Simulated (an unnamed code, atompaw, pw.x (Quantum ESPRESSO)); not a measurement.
From atom to crystal: PAW (atompaw) potential for Ir (Z = 77)

iridium (Ir), PAW, made with atompaw 4.2.0.5 (PBE, scalar-relativistic). Core [Kr] 4d10 4f14, reference 5s2 5p6 5d7 6s2 6p0. Waves: 5s (bound): rc 1.45 bohr; 6s (bound): rc 2.45 bohr; 5p (bound): rc 1.80 bohr; 6p (bound, empty): rc 2.45 bohr; 5d (bound): rc 2.45 bohr; 5d channel at 2.25 Ry: rc 2.45 bohr. Local part: bessel scheme, radius 1.95 bohr. Core correction: smooth core density matched at 2.40 bohr. Augmentation charge: sinc compensation charge, radius 2.45 bohr; PAW radius 2.45 bohr; waves and projectors: custom rrkj vanderbiltortho.

Atomic tests: cutoffs needed: 30 Ry and 50 Ry (the cutoffs (Ry, on a coarse ladder) from which the occupation-weighted sum of valence levels, in a spherical-Bessel basis at the reference potential, stays within 10 and 1 mRy of its value at 400 Ry); ghost test: no extra level below or beside the all-electron valence levels (s, p, d, f tested) (spherical-Bessel basis up to 400 Ry, 20 bohr box); lowest eigenvalue of the overlap operator: 0.34 (s channel).

Crystal test: sc Ir in pw.x 7.5, no spin, 13³ k-points, Fermi–Dirac smearing 0.01 Ry, cutoffs 60/600 Ry. The reference is all-electron LAPW (unnamed code) with the same functional, mesh and smearing; V0 and B0 come from Birch–Murnaghan fits to the pressures at five volumes. Errors are pseudo minus all-electron; Δ is the rms difference of the E(V) curves that follow from these fits, minima aligned, over ±6 % about the mean V0. Mesh and smearing are coarse, so the numbers serve the comparison and aren't converged zero-temperature values; the lattice is a test structure that the element need not adopt.

```csv
V (Å³/atom),P all-electron (GPa),P pseudo (GPa)
16.105,15.75,18.96
16.529,7.96,10.78
16.953,1.24,3.73
17.377,-4.54,-2.33
17.801,-9.51,-7.55
```

All-electron: a0 = 2.573 Å (V0 = 17.04 Å³/atom), B0 = 242.7 GPa.

Pseudopotential: mean pressure error (GPa): +2.54; a0 (Å): 2.582; a0 error (%): +0.33; B0 error (%): -0.1; Δ (meV/atom): 9.0.

Input at the middle volume:

```
&control
  calculation='scf', prefix='x', pseudo_dir='./', outdir='./tmp', tstress=.true., disk_io='none'
/
&system
  ibrav=0, nat=1, ntyp=1, ecutwfc=60, ecutrho=600, nbnd=17,
  occupations='smearing', smearing='fd', degauss=0.01
/
&electrons
  conv_thr=1e-09, mixing_beta=0.4, electron_maxstep=70
/
ATOMIC_SPECIES
Ir 1.0 Ir.UPF
CELL_PARAMETERS angstrom
  2.56890979 0.00000000 0.00000000
  0.00000000 2.56890979 0.00000000
  0.00000000 0.00000000 2.56890979
ATOMIC_POSITIONS crystal
Ir 0.0000 0.0000 0.0000
K_POINTS automatic
13 13 13 0 0 0
```

```bash
pw.x < Ir.scf.in > Ir.scf.out
```

Lines of the output:

```
Message from routine setup:
     using ibrav=0 with symmetry is DISCOURAGED, use correct ibrav instead
     lattice parameter (alat)  =       4.8545  a.u.
     unit-cell volume          =     114.4045 (a.u.)^3
     number of electrons       =        17.00
     number of Kohn-Sham states=           17
     kinetic-energy cutoff     =      60.0000  Ry
     charge density cutoff     =     600.0000  Ry
     scf convergence threshold =      1.0E-09
     Exchange-correlation= SLA PW PBX PBC
     number of k points=    84  Fermi-Dirac smearing, width (Ry)=  0.0100
     iteration #  1     ecut=    60.00 Ry     beta= 0.40
     total energy              =    -873.69515240 Ry
     estimated scf accuracy    <       0.00379775 Ry
     iteration #  2     ecut=    60.00 Ry     beta= 0.40
     total energy              =    -873.69526854 Ry
     estimated scf accuracy    <       0.00060895 Ry
     iteration #  3     ecut=    60.00 Ry     beta= 0.40
     total energy              =    -873.69525972 Ry
     estimated scf accuracy    <       0.00009141 Ry
     iteration #  4     ecut=    60.00 Ry     beta= 0.40
     total energy              =    -873.69526534 Ry
     estimated scf accuracy    <       0.00000031 Ry
     iteration #  5     ecut=    60.00 Ry     beta= 0.40
     total energy              =    -873.69526543 Ry
     estimated scf accuracy    <       0.00000006 Ry
     iteration #  6     ecut=    60.00 Ry     beta= 0.40
     total energy              =    -873.69526545 Ry
     estimated scf accuracy    <          4.4E-09 Ry
     iteration #  7     ecut=    60.00 Ry     beta= 0.40
     the Fermi energy is    19.7944 ev
!    total energy              =    -873.69526545 Ry
     estimated scf accuracy    <          2.8E-11 Ry
     smearing contrib. (-TS)   =      -0.00713030 Ry
     convergence has been achieved in   7 iterations
          total   stress  (Ry/bohr**3)                   (kbar)     P=       37.33
     Message from routine punch:
     Nothing written, as per user request (disk_io='none')
```

The run at the middle volume (84 k-points, 7 iterations) took about 18 s on one core of a shared host (Intel(R) Xeon(R) Platinum 8488C, 96 threads, 744 GiB, load 59).
